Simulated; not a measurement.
Computed with DFT PBE, scalar-relativistic, plane waves, PAW. All cells share a 420 eV cutoff and Γ-centred k meshes spaced about 0.3 Å⁻¹ or finer (0.25 for metals, 2π included). No spin polarisation in the final relaxations.

These are static total energies at zero pressure. All come from trial cells, and lower structures may exist.

Question: These unrelaxed guesses for Zn5O3 are each relaxed within their symmetry. Order them by the energy at which they end, lowest first.
A.

```
Zn O
1.0
    -1.52500    1.52500   10.30000
     1.52500   -1.52500   10.30000
     1.52500    1.52500  -10.30000
Zn O
5 3
Direct
  0.20100 0.20100 0.00000
  0.79900 0.79900 0.00000
  0.00000 0.00000 0.00000
  0.39600 0.39600 0.00000
  0.60400 0.60400 0.00000
  0.10400 0.10400 0.00000
  0.89600 0.89600 0.00000
  0.50000 0.50000 0.00000
```

B.

```
Zn O
1.0
     3.15000    0.00000    0.00000
    -1.57500    2.72798    0.00000
     0.00000    0.00000   12.10000
Zn O
5 3
Direct
  0.00000 0.00000 0.43000
  0.33333 0.66667 0.64500
  0.33333 0.66667 0.21500
  0.00000 0.00000 0.00000
  0.66667 0.33333 0.82500
  0.33333 0.66667 0.37900
  0.00000 0.00000 0.59300
  0.00000 0.00000 0.16400
```

C.

```
Zn O
1.0
     3.20000    0.00000    0.00000
    -1.60000    2.77128    0.00000
     0.00000    0.00000   11.70000
Zn O
5 3
Cartesian
  0.0000 1.8475 2.3049
  0.0000 0.0000 0.0000
  0.0000 1.8475 9.3951
  1.6000 0.9238 7.1487
  1.6000 0.9238 4.5513
  0.0000 0.0000 2.3049
  0.0000 1.8475 0.0000
  0.0000 0.0000 9.3951
```

Answer: B (ends in P3m1, 0 meV/atom), A (ends in I4/mmm, 148 meV/atom), C (ends in P-6m2, 170 meV/atom).

No dispersion correction is applied, so the spacing and binding between layers, chains or molecules are poorly described (P-6m2), and this can change margins and order among such cells. With atoms moved at random, P3m1 came back. Without a clear test, and held by symmetry: I4/mmm and P-6m2.

Some types were kept out of the candidates beforehand, so the set may lack a known form.

Timing: 6 of the runs behind this (PBE cell relaxation; inputs of 8 atoms) took 59 s to 8.1 min of wall time each (median 2.4 min), on one thread of Arm Neoverse V2. Launch command: `dft run input.yaml --threads 1 --pin off --max-ram 2560MiB --backend cpu --events-out ev --progress --plain --runs-dir out`. The hosts were shared, so the times are rough. The program was a development build.
